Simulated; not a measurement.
Theory: DFT PBE, scalar-relativistic, plane waves, PAW. Settings: cutoff 420 eV, Γ-centred meshes spaced at most about 0.3 Å⁻¹, and about 0.25 Å⁻¹ or finer for metals (2π included), Gaussian smearing. No spin polarisation in the final relaxations.

These are static total energies at zero pressure.

Two forms of Zr3AlN4 were relaxed alike.

A.

Space group Pm-3m (No. 221). a = 4.535 Å, b = 4.535 Å, c = 4.535 Å, α = 90.00°, β = 90.00°, γ = 90.00°
```csv
atom,site,symmetry,x,y,z
Zr,3d,4/mm.m,0.5000,0.0000,0.0000
Al,1b,m-3m,0.5000,0.5000,0.5000
N,3c,4/mm.m,0.0000,0.5000,0.5000
N,1a,m-3m,0.0000,0.0000,0.0000
```

B.

Space group P-6m2 (No. 187). a = 3.120 Å, b = 3.120 Å, c = 10.864 Å, α = 90.00°, β = 90.00°, γ = 120.00°
```
atom  site  symmetry       x       y       z
  Zr    2h       3m.  0.3333  0.6667  0.7459
  Zr    1e      -6m2  0.6667  0.3333  0.0000
  Al    1f      -6m2  0.6667  0.3333  0.5000
   N    2g       3m.  0.0000  0.0000  0.6142
   N    2g       3m.  0.0000  0.0000  0.1272
```

Task: Which form is favoured at zero pressure, and by what margin per atom?

Result: A is lower, by 39 meV/atom. A has Zr and Al ordered on rock salt sites, space group Pm-3m (No. 221), 11.7 Å³/atom and no gap on its mesh; B has space group P-6m2 (No. 187), 11.4 Å³/atom and no gap. Counting N atoms around Al and Zr (those within 1.25 times the shortest such distance or 1.15 times the sum of covalent radii; the shortest distance is added where it is long for a bond), A has Zr 6, Al 6 from 2.3 Å and B has Zr 6, Al 6. In A, Zr has 6 N at 2.27 Å, 4 Al at 3.21 Å and 8 Zr at 3.21 Å; around Al lie 6 N at 2.27 Å and 12 Zr at 3.21 Å; around N on a site of symmetry 4/mmm lie 2 Al at 2.27 Å and 4 Zr at 2.27 Å; 1 more site not described. In B, around Zr on a site of symmetry 3m lie 6 N at 2.27–2.30 Å, 9 Zr at 3.12–3.30 Å and 3 Al at 3.22 Å; Al is surrounded by 6 N at 2.19 Å, 6 Al at 3.12 Å and 6 Zr at 3.22 Å; N on its first site has 3 Al at 2.19 Å, 3 Zr at 2.30 Å and 1 N at 2.48 Å; 2 more sites not described. Both come from invented guesses. A third cell relaxed alike, in I4/mmm, lies 71 meV/atom below the lower of the two.

Cells relaxed within their symmetry can be saddle points.

Cost: 3 of the runs behind this (PBE cell relaxation; inputs of 8 atoms) needed 11 to 66 s of wall time each, on one thread of AMD EPYC 9R45 (Zen 5). Launch command: `dft run input.yaml --threads 1 --pin off --max-ram 2560MiB --backend cpu --events-out ev --progress --plain --runs-dir out`. The hosts were shared with other jobs. The program was a development build.
